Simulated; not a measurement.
**Calculated O-17 NMR of the central transition for Ti3PbO7 at a changed volume**

Cell: a computed structure from the Materials Project (it need not be an observed phase), relaxed with PBE at fixed cell and then changed (volume scaled by 1.04).

```cif
data_Ti3PbO7
_symmetry_space_group_name_H-M 'P2_1/m'
_symmetry_Int_Tables_number 11
_cell_length_a 6.6965
_cell_length_b 3.8654
_cell_length_c 10.9029
_cell_angle_alpha 90.000
_cell_angle_beta 98.144
_cell_angle_gamma 90.000
loop_
_atom_site_label
_atom_site_type_symbol
_atom_site_symmetry_multiplicity
_atom_site_Wyckoff_symbol
_atom_site_fract_x
_atom_site_fract_y
_atom_site_fract_z
Ti1 Ti 2 e 0.5521 0.7500 0.8990
Ti3 Ti 2 e 0.6939 0.7500 0.5652
Ti5 Ti 2 e 0.2542 0.7500 0.6558
Pb Pb 2 e 0.0060 0.7500 0.1520
O9 O 2 e 0.4742 0.7500 0.0740
O11 O 2 e 0.7454 0.7500 0.3824
O13 O 2 e 0.3552 0.7500 0.4781
O15 O 2 e 0.8328 0.7500 0.9433
O17 O 2 e 0.9549 0.7500 0.6299
O19 O 2 e 0.5664 0.7500 0.7145
O21 O 2 e 0.2495 0.7500 0.8244
```

One atom of each set is listed.

The numbers come from a DFT calculation (PBE, plane waves and PAW (field gradients read without the response of the frozen cores, which leaves them typically 4 to 6 % off), scalar-relativistic, 420 eV cutoff, Γ-centred 4×6×2 k-points, Fermi–Dirac smearing 0.02 eV).

O-17 has I = 5/2 and Q = -25.58 mb (Pyykkö 2018); at 28.2 T its Larmor frequency is ν₀ = 162.8 MHz. Only the quadrupole interaction is simulated: positions count from each site's isotropic chemical shift, and J coupling is left out, as are shift anisotropy and dipolar coupling, which fast spinning averages.

(1) What does the O-17 spectrum (fast magic-angle spinning) show for each site?

Answers

(1) 

```tsv
site	first shell	C_Q (MHz)	η	P_Q (MHz)	δ_QIS (ppm)	breadth (kHz)
O9	3 Ti at 1.97–2.05 Å	2.06	0.36	2.11	-1.00	0.377
O11	3 Ti at 1.98–2.07 Å; also 1 Pb at 3.26 Å	1.83	0.80	2.01	-0.916	0.338
O13	4 Ti at 2.01–2.33 Å	-1.44	0.13	1.45	-0.473	0.171
O15	1 Ti at 1.87 Å, 3 Pb at 2.40–2.51 Å	-1.27	0.52	1.33	-0.398	0.150
O17	2 Ti at 1.79–1.98 Å, angle 165°; also 2 Pb at 3.05 Å	-0.689	0.30	0.700	-0.111	0.0414
O19	3 Ti at 1.94–2.10 Å	-0.935	0.45	0.966	-0.211	0.0798
O21	2 Ti at 1.84–2.07 Å, angle 104°; also 2 Pb at 2.62 Å	1.26	0.06	1.26	-0.361	0.128
```

δ_QIS = −(ν_Q²/30ν₀²)[I(I+1) − 3/4](1 + η²/3) × 10⁶ ppm with ν_Q = 3|C_Q|/[2I(2I−1)]; it falls as 1/B₀² in ppm, and the breadth as 1/B₀ in kHz.

At O9 V_zz stands upright on the plane through its three neighbours (within 5°). At O17 V_zz points along the line of its two bonds (within 6°). At O19 V_zz points along its shortest bond, to Ti (within 11°).

Without spin–orbit coupling the gradients at and beside Pb can be off by some per cent, at some sites by more. The atoms aren't relaxed in the changed cell (largest force 0.5 eV/Å).

The run took 36 s of wall time (36 s of CPU time) and 0.92 GiB at its peak, on 1 thread of Intel Xeon 6975P-C (Granite Rapids) (x86_64; 16 cores open to the job, memory cap 3.0 GiB, no GPU), a shared host with a load of 0.4 a core.
